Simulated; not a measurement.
Zr2F3: from a guess to a relaxed structure

Level of theory: DFT PBE, scalar-relativistic, plane waves, PAW. Cutoff 420 eV, Gaussian smearing, Γ-centred meshes. Cell and atoms relax first on a coarse mesh and then on a finer one. In between, the cell is made exact in the group found at 0.06 Å. In metals the finer mesh still leaves noise of several meV/atom or more. The steps can't lower the symmetry of their start. No spin polarisation.

A trial structure of Zr2F3 was built thus: random cell by space group and Wyckoff sites (Pmmm, No. 47). The dimensions are guesses.

```
Zr F
1.0
     3.46889    0.00000    0.00000
     0.00000    3.91490    0.00000
     0.00000    0.00000    6.16726
Zr F
2 3
Direct
  0.00000 0.50000 0.73354
  0.00000 0.50000 0.26646
  0.67924 0.50000 0.00000
  0.32076 0.50000 0.00000
  0.00000 0.50000 0.50000
```

Formation energies are uncorrected and refer to the elements' standard structures at the same level (F₂ as a molecule).

Question: Where does the relaxation end?

Answer: The symmetry stays Pmmm (No. 47). The volume per atom grows by 36.5 %, from 16.8 to 22.9 Å³. The shortest distance goes from 1.24 Å (F–F) to 2.09 Å (Zr–F). The energy falls by about 6.3 eV/atom (the start's value is from the coarse mesh). The end is written in a standard setting, so origin, axes and order of atoms can differ from the start's. Conventional cell: a = 2.981 Å, b = 5.035 Å, c = 7.615 Å. Zr is surrounded by 3 F at 2.09–2.12 Å and 2 Zr at 2.98 Å; F on a site of symmetry m2m has 2 Zr at 2.12 Å; F on a site of symmetry mmm has 2 Zr at 2.09 Å.

```xyz
5
Lattice="2.9806 0.0000 0.0000 0.0000 5.0353 0.0000 0.0000 0.0000 7.6152" Properties=species:S:1:pos:R:3 pbc="T T T"
Zr    1.4903    0.0000    5.9007
Zr    1.4903    0.0000    1.7145
F     1.4903    3.7969    0.0000
F     1.4903    1.2385    0.0000
F     1.4903    0.0000    3.8076
```

Question: How does it come out in energy, and is it a metal?

Answer: The energy over the elements is −2.01 eV/atom and the gap on the 12×8×6 mesh of the 5-atom cell is 0 eV (a metal).

The last run used Gaussian smearing of 0.10 eV. Weakly bound directions are ill-defined at this level, which has no dispersion term. An odd number of electrons in the primitive cell allows no gap without spin; a larger cell or a magnetic state could open one. The cell is a metal run without spin, though a test with spin on the coarse mesh kept 0.3 μB a cell, so a magnetic state probably lies lower. Symmetry constrained the relaxation, so the result can be a saddle point. In all, the 4 runs took 13 min on 1 thread of Intel(R) Xeon(R) Processor @ 2.50GHz (Skylake/Cascade Lake), on a shared host. Another cell of Zr2F3 relaxed alike, in P-3m1, lies 237 meV/atom lower, so this cell isn't the stable form at this level.
